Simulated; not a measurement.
# zincblende-structured NbN

The computed numbers are results of PBEsol, scalar-relativistic (collinear spin) in a plane-wave PAW code at 420 eV, Γ-centred 10×10×10 mesh, 0.05 eV Gaussian smearing. The datasets are the program's generated set soft_2.

```
Nb N
1.0
     0.00000    2.36115    2.36115
     2.36115    0.00000    2.36115
     2.36115    2.36115    0.00000
Nb N
1 1
Direct
  0.00000 0.00000 0.00000
  0.25000 0.25000 0.25000
```

This is a trial structure; measured cells of the compound in the Crystallography Open Database are in space groups P-6m2, P63/mmc, Fm-3m (rock salt).

Magnetic state: non-magnetic, site spin moments none.

The run above is the reference. The same cell was run again with other input settings; several of them aren't fit for production, so the rows show the settings' effect and aren't properties of the material.

```tsv
keys changed	outcome	ΔE (meV/atom)	P (GPa)	gap on the mesh (eV)	cell moment (μB)	largest force component (eV/Å)	SCF iterations	rough core-seconds	new warnings
none (reference)	converged	0.0	0.0	metal	0.00	0.000	–	–	–
kpoints.mp_grid.grid: [10, 10, 10] → [5, 5, 5]; scf.lower_state_search: "full"	converged	-22.4	0.1	metal	0.26	0.000	12	28	–
```

ΔE is the energy with the smearing extrapolated to zero. It is left out where the change alters the Hamiltonian or the spin treatment. The varied runs start from atomic densities (corrected by the program's trained start where that serves), with the default search for lower states unless a row changes it.

Q: What happens with these changes: scf.mixing.algorithm: "msr1"; scf.mixing.beta: 0.5; hamiltonian.xc: "pbesol" → "rpbe"; scf.n_extra_bands: 1?

A: outcome converged, P (GPa) 9.9, gap on the mesh (eV) metal, cell moment (μB) 0.00, largest force component (eV/Å) 0.000, SCF iterations 16, rough core-seconds 16, new warnings moment headroom below auto.

1 further run (cut off, refused for memory, with changed atoms or starts, or in doubt) is left out.

Of the reference: The starting moments died out; a magnetic state reached from other starts isn't excluded.
